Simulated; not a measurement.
Zr2BeS4 under compression: one row to predict

The structure comes from a generated guess, relaxed at this level; another structure or a mixture of phases may lie lower.

Method: DFT PBE, scalar-relativistic, plane waves, PAW. The final run on the 7-atom cell used 420 eV, a Γ-centred 6×10×6 mesh, 0.10 eV smearing and no spin polarisation.

```cif
data_structure
_symmetry_space_group_name_H-M 'Pm'
_symmetry_Int_Tables_number 6
_cell_length_a 6.0352
_cell_length_b 3.5639
_cell_length_c 6.1866
_cell_angle_alpha 90.000
_cell_angle_beta 90.792
_cell_angle_gamma 90.000
_cell_volume 133.06
loop_
_atom_site_label
_atom_site_type_symbol
_atom_site_symmetry_multiplicity
_atom_site_Wyckoff_symbol
_atom_site_fract_x
_atom_site_fract_y
_atom_site_fract_z
_atom_site_occupancy
Zr1 Zr 1 a 0.99695 0.00000 0.97967 1
Zr2 Zr 1 b 0.98853 0.50000 0.47048 1
Be1 Be 1 b 0.60396 0.50000 0.81673 1
S1 S 1 a 0.23776 0.00000 0.31582 1
S2 S 1 b 0.25326 0.50000 0.80724 1
S3 S 1 a 0.70712 0.00000 0.64574 1
S4 S 1 b 0.72243 0.50000 0.13432 1
```

The cell was set to several volumes, with shape and atoms relaxed at each where symmetry leaves them free. Pressure is positive in compression, and energies count from the lowest row. No row has a gap on its mesh.

| row | V (Å³/atom) | P (GPa) | ΔE (meV/atom) |
| --- | --- | --- | --- |
| 1 | 16.727 | 10.56 | 66.5 |
| 2 | 17.297 | ? | ? |
| 3 | 17.867 | 4.37 | 14.6 |
| 4 | 18.438 | 1.99 | 3.4 |
| 5 | 19.008 | 0.00 | 0.0 |
| 6 | 19.578 | -1.67 | 3.1 |
| 7 | 20.148 | -3.09 | 11.6 |
| 8 | 20.909 | -4.64 | 30.1 |

Task: Find B = −V·ΔP/ΔV from rows 4 and 6 and from rows 1 and 3, and from the two its slope B′ and its value B0 at zero pressure.

Result: Rows 4 and 6 give −(18.438 + 19.578)/2 × (-1.67 − (1.99))/(19.578 − 18.438) = 61.0 GPa at a mean pressure of 0.16 GPa. Rows 1 and 3 give −(16.727 + 17.867)/2 × (4.37 − (10.56))/(17.867 − 16.727) = 93.9 GPa at a mean pressure of 7.46 GPa. So B′ = (93.9 − 61.0)/(7.46 − (0.16)) = 4.51 and B0 = 61.0 − 4.51 × (0.16) = 60.3 GPa. A third-order Birch–Murnaghan fit to all the energies gives B0 = 60.9 GPa and B′ = 4.8.

Task: Estimate the pressure and energy of row 2.

Result: From row 5, V0 = 19.008 × (1 + (0.00)/60.3) = 19.008 Å³/atom. Murnaghan's form P = (B0/B′)·[(V0/V)^B′ − 1] gives (60.3/4.51) × [(19.008/17.297)^4.51 − 1] = 7.09 GPa; the computed pressure is 7.20 GPa, so the estimate is off by -0.11 GPa. The work of compression from row 3, with the mean of the two pressures, gives ΔE = 14.6 + (7.09 + 4.37)/2 × (17.867 − 17.297)/160.2 × 1000 = 35.0 meV/atom (1 eV/Å³ = 160.2 GPa); the computed value is 35.1 meV/atom.

All volumes keep the k mesh of the relaxed cell. A later test with randomly moved atoms came back to the same energy, though modes that don't fit the test's cell weren't probed.

Wall times with 7 atoms in the input, where recorded: PBE cell relaxation (2 runs), 76 s to 6.3 min each; PBE fixed-volume relaxation (7 runs), 5.3 to 6.9 min each. They ran on one thread of Arm Neoverse V1. Launch command: `dft run input.yaml --threads 1 --pin off --max-ram 2560MiB --backend cpu --events-out ev --progress --plain --runs-dir out`. Each time covers all that its run computed. The hosts were shared, so the times are rough. The program was a development build.
